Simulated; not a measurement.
The system is TiAs.

```
Ti As
1.0
     0.00000    2.88157    2.88157
     2.88157    0.00000    2.88157
     2.88157    2.88157    0.00000
Ti As
1 1
Direct
  0.00000 0.00000 0.00000
  0.75000 0.75000 0.75000
```

The cell was built by a generator and needn't be a form met in nature.

| Quantity | Value |
| --- | --- |
| Program | unnamed code |
| Task | relaxation of cell and atoms |
| Functional | HSE06 |
| Potentials or basis | built-in PAW |
| Cutoff | 420 eV (not typed: the program's choice for these potentials) |
| k mesh | 4 × 4 × 4 |
| Occupations | fermi-dirac, width 0.05 eV |
| Spin | no spin polarisation |

At the start: volume 23.93 Å³/atom.

Question: How do energy, volume and symmetry change on relaxing?

Answer: It ends after 4 steps and the volume is 23.45 Å³/atom (-2.0 %); space group F-43m (No. 216, to 0.05 Å).

The path:
| step | energy change (eV) | largest force (eV/Å) | volume (Å³) |
| --- | --- | --- | --- |
| 1 | 0.0000 | 0.0000 | 47.85 |
| 2 | -0.0051 | 0.0000 | 46.76 |
| 3 | -0.0051 | 0.0000 | 46.89 |
| 4 | -0.0050 | 0.0000 | 46.89 |

Final structure:
```cif
data_structure
_symmetry_space_group_name_H-M 'P 1'
_symmetry_Int_Tables_number 1
_cell_length_a 4.0477
_cell_length_b 4.0477
_cell_length_c 4.0477
_cell_angle_alpha 60.000
_cell_angle_beta 60.000
_cell_angle_gamma 60.000
_cell_volume 46.89
loop_
_atom_site_label
_atom_site_type_symbol
_atom_site_fract_x
_atom_site_fract_y
_atom_site_fract_z
_atom_site_occupancy
Ti1 Ti 0.00000 0.00000 0.00000 1
As1 As 0.75000 0.75000 0.75000 1
```

Caveat: the k mesh is coarse (spacing up to 0.47 Å⁻¹), so the values aren't converged, least of all with exact exchange; the plane-wave basis is chosen anew once the cell has moved, so the energies of steps on either side of that aren't comparable; the PAW data sets come from PBE, with cores solved anew for the run's functional, which leaves a small shift of forces and pressure.

Cost: the HSE06 cell relaxation behind this (2 atoms in its input) took 20 s (wall time) on one NVIDIA H100 GPU, with 2 threads of AMD EPYC 7R13 (Zen 3). The host was shared with other jobs. The program was a development build.
